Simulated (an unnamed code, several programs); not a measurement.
An ordered 4-atom cell of InGaAs2 on the zincblende lattice (P-4m2), relaxed with r2SCAN in the unnamed code (plane waves, PAW): space group P-4m2 (No. 115), tetragonal; conventional cell a = 4.156 Å, c = 5.914 Å, 25.53 Å³ an atom. Around Ga lie 4 As at 2.48 Å; around As lie 2 Ga at 2.48 Å and 2 In at 2.62 Å; around In lie 4 As at 2.62 Å. The cell was then scaled with its shape and fractional coordinates held, which makes it stiffer than a relaxed compression. No spin polarisation. The prototype was imposed, so other structures may be more stable.

```
V (Å³/atom)  E (meV/atom)
     24.003         20.37
     24.769          4.72
     25.535          0.00
     27.067         16.49
```

(1) Pass a cubic E = c₀ + c₁u + c₂u² + c₃u³, with u = V − 25.343 Å³, through these points.

(2) Where is the minimum, and what bulk modulus follows?

(3) Predict the energy and the pressure at the withheld volume, 26.301 Å³.

Results:

(1) c₀ = 0.25, c₁ = -2.859, c₂ = 8.219, c₃ = -0.6360 (meV and Å³).

(2) dE/du = 0 at u = +0.178, so V₀ = 25.52 Å³. B = V₀ d²E/dV² = 25.52 × (2c₂ + 6c₃u) = 25.52 × 15.760 = 402 meV/Å³, and 1 meV/Å³ is 0.16022 GPa: 64 GPa. A third-order Birch-Murnaghan fit to all five points gives 25.52 Å³ and 64 GPa.

(3) With u = +0.958: E ≈ 4.49 meV and P = −dE/dV ≈ -1.78 GPa. The run gives 4.50 meV and, from its stress, -1.79 GPa.

Timing: 5 of the runs behind this (r2SCAN single point; inputs of 4 atoms) took 11 to 14 s of wall time each (median 13 s), on 2 threads of Arm Neoverse V1. Launch command: `dft run input.yaml --threads 2 --pin off --max-ram 2764MiB --backend cpu --events-out ev --progress --plain --runs-dir out`. The hosts were shared with other jobs. The unnamed code was a development build.
